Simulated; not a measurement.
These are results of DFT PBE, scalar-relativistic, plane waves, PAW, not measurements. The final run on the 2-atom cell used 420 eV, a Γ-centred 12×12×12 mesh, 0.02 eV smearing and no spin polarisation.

Formation energies are uncorrected and refer to the elements' standard structures at the same level (N₂ as a molecule).

Q: Suggest a trial structure for a cubic wide-gap insulator made of B and N, with a gap near 4.5 eV, a formation energy near −1.17 eV/atom and about 6 Å³ per atom, in a cell of 2 atoms. Its symmetry should be F-43m (No. 216).

A: BN, space group F-43m (No. 216). Around B lie 4 N at 1.57 Å; N is surrounded by 4 B at 1.57 Å.

```yaml
crystal:
  lattice:
    - [0.00000, 1.81238, 1.81238]
    - [1.81238, 0.00000, 1.81238]
    - [1.81238, 1.81238, 0.00000]
  atoms:
    - { symbol: B, position: [0.50000, 0.50000, 0.50000] }
    - { symbol: N, position: [0.75000, 0.75000, 0.75000] }
```

The volume per atom is 5.95 Å³ and the density is 3.46 g/cm³. The energy over the elements is −1.174 eV/atom and the gap on the 12×12×12 mesh of the 2-atom cell is 4.46 eV.

The cell was relaxed from a distorted copy of a database structure. The answer needn't be unique; the calculation gave this one.

Kohn–Sham gaps at this level usually fall short of measured ones. A later test with randomly moved atoms came back to the same energy, though modes that don't fit the test's cell weren't probed.

Wall-clock times with 2 atoms in the input, where recorded: PBE single point, 0.77 s; PBE cell relaxation (2 runs), 1.3 to 6.6 s each. They ran on one thread of Intel Xeon 6975P-C (Granite Rapids). Launch command: `dft run input.yaml --threads 1 --pin off --max-ram 2048MiB --backend cpu --events-out ev --progress --plain --runs-dir out`. Each time covers all that its run computed. The hosts were shared, so the times are rough. The program was a development build.
